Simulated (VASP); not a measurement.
# BN: band structure

BN, P4_2/mnm (no. 136), 8 atoms in the cell. PBEsol; PAW potentials N, B (PBE set).

What the run is for: bands; k points a path segment: 32; Route: fixed density (ICHARG 11).

## Input

INCAR.step1:
```
GGA = PS
ISMEAR = 0
SIGMA = 0.03
LWAVE = F
LCHARG = T
NBANDS = 44
PREC = Accurate
LASPH = T
LREAL = F
ALGO = Normal
EDIFF = 1E-7
NELM = 120
GGA_COMPAT = F
ENCUT = 640
EFERMI = MIDGAP
```

INCAR.step2, as INCAR.step1 but for:
```
- LCHARG = T
+ LCHARG = F
+ ICHARG = 11
```

KPOINTS.step1:
```
Automatic mesh
0
Gamma
  6 6 11
  0 0 0
```

KPOINTS.step2:
```
path GXMGZRAZ,XR,MA
32
line-mode
reciprocal
 0.0000000000  0.0000000000  0.0000000000  G
 0.0000000000  0.5000000000  0.0000000000  X

 0.0000000000  0.5000000000  0.0000000000  X
 0.5000000000  0.5000000000  0.0000000000  M

 0.5000000000  0.5000000000  0.0000000000  M
 0.0000000000  0.0000000000  0.0000000000  G

 0.0000000000  0.0000000000  0.0000000000  G
 0.0000000000  0.0000000000  0.5000000000  Z

 0.0000000000  0.0000000000  0.5000000000  Z
 0.0000000000  0.5000000000  0.5000000000  R

 0.0000000000  0.5000000000  0.5000000000  R
 0.5000000000  0.5000000000  0.5000000000  A

 0.5000000000  0.5000000000  0.5000000000  A
 0.0000000000  0.0000000000  0.5000000000  Z

 0.0000000000  0.5000000000  0.0000000000  X
 0.0000000000  0.5000000000  0.5000000000  R

 0.5000000000  0.5000000000  0.0000000000  M
 0.5000000000  0.5000000000  0.5000000000  A
```

POSCAR:
```
BN
1.0
    4.4242230000      0.0000000000      0.0000000000
    0.0000000000      4.4242230000      0.0000000000
    0.0000000000      0.0000000000      2.5503560000
N B
4 4
Direct
    0.1873990000      0.1873990000      0.5000000000
    0.6873990000      0.3126010000      0.0000000000
    0.3126010000      0.6873990000      0.0000000000
    0.8126010000      0.8126010000      0.5000000000
    0.8257170000      0.1742830000      0.5000000000
    0.6742830000      0.6742830000      0.0000000000
    0.3257170000      0.3257170000      0.0000000000
    0.1742830000      0.8257170000      0.5000000000
```

Commands (each step's output is kept before the next begins):
```
cat potpaw_PBE.64/N/POTCAR potpaw_PBE.64/B/POTCAR > POTCAR
cp INCAR.step1 INCAR
cp KPOINTS.step1 KPOINTS
mpirun -np 1 vasp_std > vasp.out
cp INCAR.step2 INCAR
cp KPOINTS.step2 KPOINTS
mpirun -np 1 vasp_std > vasp.out
```

## Result

- Smallest gap over path and mesh (eV): 4.576
- Fermi level (eV): 9.075

Limits: PBEsol gaps are mostly well below measured ones.

VASP 6.6.1 took 277 s on 1 core (AMD EPYC 9R45 (Zen 5)), a shared host.
